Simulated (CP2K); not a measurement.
The system is ZrAs.

```
Zr As
1.0
     3.10380    0.00000    0.00000
    -1.55190    2.68797    0.00000
     0.00000    0.00000    5.40108
Zr As
1 1
Direct
  0.00000 0.00000 0.00000
  0.00000 0.00000 0.50000
```

The cell was built by a generator and needn't be a form met in nature.

Base run:

```yaml
Program: CP2K 2026.2
Functional: PBEsol
Dispersion: D3(BJ)+ATM
Potentials_or_basis: POTENTIAL_UZH Zr GTH-PBE-q12, As GTH-PBE-q5; TZVP-MOLOPT-PBE-GTH basis
Density_cutoff: 6123 eV
k_mesh: 10 × 10 × 5
Occupations: fermi-dirac, width 0.05 eV
Spin: no spin polarisation
```

Its results: band gap on the k mesh none (metal or under the smearing width); pressure -5.2 GPa.

After a change of settings the same cell gave: band gap on the k mesh none (metal or under the smearing width); pressure -4.0 GPa. Which change was it?
A. dispersion from D3(BJ)+ATM to D3
B. dispersion from D3(BJ)+ATM to none
C. dispersion from D3(BJ)+ATM to D3(BJ)
D. dispersion from D3(BJ)+ATM to rVV10

A.

Caveats: the potentials were made for another functional, which shifts forces and pressure; the basis of atomic orbitals isn't converged, which shifts pressures, moduli and gaps; pairwise dispersion overbinds metals, which lowers pressure and volume.

Cost: 6 timed runs behind this (inputs of 2 atoms) took 61 to 70 s of wall time each (median 63 s), on one thread of Arm Neoverse V1. Among them: PBEsol+D3(BJ) single point, 61 s; PBEsol single point, 62 s; PBEsol+D4 single point, 62 s; PBEsol+D3 single point, 64 s. Each time covers all that its run computed. The hosts were shared with other jobs, which can slow a run.
